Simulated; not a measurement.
# Two states of TiCl$_{2}$

```
Ti Cl
1.0
     5.98484    0.00000    0.00000
     0.00000    5.98484    0.00000
     0.00000    0.00000    3.93414
Ti Cl
2 4
Direct
  0.00000 0.00000 0.00000
  0.50000 0.50000 0.50000
  0.30400 0.30400 0.00000
  0.69600 0.69600 0.00000
  0.80400 0.19600 0.50000
  0.19600 0.80400 0.50000
```

Level: PBE, with U_eff = 3.14 eV on Ti d (all-electron-ortho-atomic projectors); 420 eV; 4×4×6 Γ-centred mesh; fermi-dirac occupations (width 0.0904 eV); the program, fixed geometry.

State A: Ti1 up, Ti2 down (collinear spin). State B: Ti1 up, Ti2 up (collinear spin).

Task: Which state is lower, and how do they differ?

Result: State B is lower by 5.4 meV an atom at zero smearing.

| state | free energy (meV/atom) | largest moment in a small sphere (μB) | net moment (μB/cell) | gap on mesh (eV) | pressure (GPa) | largest force (eV/Å) |
| --- | --- | --- | --- | --- | --- | --- |
| A | 5.4 | 1.57 | 0.00 | 2.62 | 1.8 | 0.06 |
| B | 0.0 | 1.59 | 4.00 | 2.60 | 1.7 | 0.07 |

Origin: a known structure type with other elements, at an estimated volume, so it need not be a known compound.

Cost: of two timed runs behind this (inputs of 6 atoms), the shorter needed 50 s of wall time and the longer 57 s, on one thread (processor not recorded). The program was a development build.
